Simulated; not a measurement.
This is a single-point calculation with a plane-wave code on Mo2WS6 placed in the structure of Li2ZrF6 (space group No. 162); the level of theory is r2SCAN+rVV10. Cell and atoms come from a relaxation with r2SCAN+rVV10.

```yaml
crystal:
  lattice:
    - [5.8125770473, 0.0, 0.0]
    - [-2.9062885237, 5.0338393844, 0.0]
    - [0.0, 0.0, 5.4869183351]
  atoms:
    - { symbol: Mo, position: [0.6666666667, 0.3333333333, 0.5] }
    - { symbol: Mo, position: [0.3333333333, 0.6666666667, 0.5] }
    - { symbol: W, position: [0.0, 0.0, 0.0] }
    - { symbol: S, position: [0.0, 0.3302867986, 0.2435374129] }
    - { symbol: S, position: [0.6697132014, 0.6697132014, 0.2435374129] }
    - { symbol: S, position: [0.0, 0.6697132014, 0.7564625871] }
    - { symbol: S, position: [0.6697132014, 0.0, 0.7564625871] }
    - { symbol: S, position: [0.3302867986, 0.3302867986, 0.7564625871] }
    - { symbol: S, position: [0.3302867986, 0.0, 0.2435374129] }
kpoints:
  mp_grid: { grid: [6, 6, 6] }
  band_path:
    path:
      - [0.0, 0.0, 0.0]
      - [0.5, 0.0, 0.0]
      - [0.3333333333, 0.3333333333, 0.0]
      - [0.0, 0.0, 0.5]
      - [0.5, 0.0, 0.5]
      - [0.3333333333, 0.3333333333, 0.5]
    npoints: 1
hamiltonian:
  xc: r2scan
  dispersion: rvv10
scf:
  occupations: { method: fermi_dirac, width: 0.03 }
  n_extra_bands: 6
output:
  forces: true
  stress: true
  eigenvalues: true
  write_density: true
  write_potential: true
  elf: true
  volumetric_format: npy
```

The output follows, shortened, with numbered blanks.
```
[1]
Pseudopotential: Mo, paw, valence charge 14, recommended cutoff 500 eV (meta_gga)
Pseudopotential: W, paw, valence charge 14, recommended cutoff 500 eV (meta_gga)
Pseudopotential: S, paw, valence charge 6, recommended cutoff 500 eV (meta_gga)
Functional definition: r2SCAN+rVV10
  parameter k0 = 0.174
  parameter k1 = 0.065
  parameter a1 = 4.9479
  exchange = r2scan_x(k0 = k0, k1 = k1, a1 = a1)
  correlation = r2scan_c + rvv10(11.95, 0.0093)
Crystal: 9 atoms, lattice volume = 160.545 Å³
Basis set: ecut = 500 eV, 4089 PW (Γ)
Symmetry: 12 space group operations
Space group: P-31m (ITA 162)
[2]
rVV10 density: all electrons in the spheres
preconditioner: auto → Kerker (q_TF=auto, 2.419 Å⁻¹)  [metal: Δε(μ)=0.038 eV  σ=0.030 eV  ℏωp=21.5 eV]
Free energy (F): -25763.733310 eV
Internal energy: -25763.714970 eV  (E = F + TS)
E sigma→0 (E₀):  -25763.724140 eV
Entropy (-TS):   -0.018339 eV (-2.038 meV/atom)
Fermi energy:    11.019400 eV
--- Per-component energies (eV) ---
  E_band       = -554.263874
  E_kinetic    = 1975.650763
  E_local      = -4430.757698
  E_nonlocal   = 454.265975
  E_hartree    = 1581.686364
  E_xc         = -1147.258036
  E_vxc        = -1337.526911
  E_paw        = -18684.498674
  E_vpaw       = -452.599177
  E_vtau       = 73.327714
  E_ewald      = -5511.114692
  E_core_change = -1.688957
  E_smearing   = -0.018339
--- Forces (eV/Å), atoms counted from 1 ---
[3]
--- Stress (GPa, compression-positive) ---
        0.070591       0.000000       0.000000
        0.000000       0.070591       0.000000
        0.000000       0.000000       0.059348
  P = ⅓ Tr σ = 0.0668 GPa (0.668 kbar)
```

Problem. What stood in the gaps? They hold the forces, the count of irreducible k points, the band count.

Solution.
```
[1]
scf.n_extra_bands = 6 over 39 filled bands (N_el = 78.0): the run solves 45 bands
[2]
k-points: 34 of 216
[3]
  atom   1  Mo      0.00000      0.00000      0.00000
  atom   2  Mo      0.00000      0.00000      0.00000
  atom   3  W       0.00000      0.00000      0.00000
  atom   4  S       0.00369    -0.00639    -0.00223
  atom   5  S       0.00369      0.00639    -0.00223
  atom   6  S     -0.00369      0.00639      0.00223
  atom   7  S       0.00738      0.00000      0.00223
  atom   8  S     -0.00369    -0.00639      0.00223
  atom   9  S     -0.00738      0.00000    -0.00223
```

Command: `dft run input.yaml --threads 4 --pin off --max-ram 4608MiB --backend cpu --events-out ev --progress --plain --runs-dir out`. Wall time 35 s on 4 threads of Intel(R) Xeon(R) Processor @ 2.50GHz (Skylake/Cascade Lake) (shared host), load about 0.8 per core; peak host memory 1.1 GiB.

These are computed values for a spin-unpolarised cell that may be hypothetical; none is a measurement.

Spin-orbit coupling is left out, which matters wherever the heavy atoms make up the band edges.
